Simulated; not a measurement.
All numbers below come from an electronic-structure code, DFT PBE, scalar-relativistic, plane waves, PAW. All cells share a 420 eV cutoff and Γ-centred k meshes spaced at most about 0.3 Å⁻¹ (about 0.25 or finer for metals, 2π included). No spin polarisation.

Temperature and zero-point effects are left out.

Compare these two cells of La3O, each relaxed at this level.

A.

```
CELL_PARAMETERS angstrom
4.60715 0.00000 0.00000
0.00000 4.60715 0.00000
0.00000 0.00000 4.60715
ATOMIC_POSITIONS crystal
La 0.00000 0.50000 0.50000
La 0.50000 0.50000 0.00000
La 0.50000 0.00000 0.50000
O 0.00000 0.00000 0.00000
```

B.

```
CELL_PARAMETERS angstrom
-2.92674 2.92674 2.92674
2.92674 -2.92674 2.92674
2.92674 2.92674 -2.92674
ATOMIC_POSITIONS crystal
La 0.00000 0.50000 0.50000
La 0.50000 0.00000 0.50000
La 0.50000 0.50000 0.00000
O 0.00000 0.00000 0.00000
```

Question: Which is lower in energy, and by how much?

Answer: B is lower, by 99 meV/atom. A has space group Pm-3m (No. 221), 24.4 Å³/atom and no gap on its mesh; B has space group Im-3m (No. 229), 25.1 Å³/atom and no gap. Counting La atoms around O (those within 1.25 times the shortest such distance or 1.15 times the sum of covalent radii; the shortest distance is added where it is long for a bond), A has O 12 from 3.3 Å and B has O 6. In A, La has 4 O at 3.26 Å and 8 La at 3.26 Å; around O lie 12 La at 3.26 Å. In B, La is surrounded by 2 O at 2.93 Å, 4 La at 2.93 Å, 4 O at 4.14 Å and 8 La at 4.14 Å; O has 6 La at 2.93 Å. Both come from invented guesses. The lowest form computed isn't among them: it has space group P6_3/mcm (No. 193), 28.9 Å³/atom and lies 1.05 eV/atom below the best shown.

In Pm-3m, Im-3m an odd number of electrons in the primitive cell allows no gap without spin; a larger cell or a magnetic state could open one. A magnetic state wasn't ruled out in cells without spin, among them Pm-3m, Im-3m. Cells relaxed within their symmetry can be saddle points. Some types were kept out of the candidates beforehand, so the set may lack a known form.
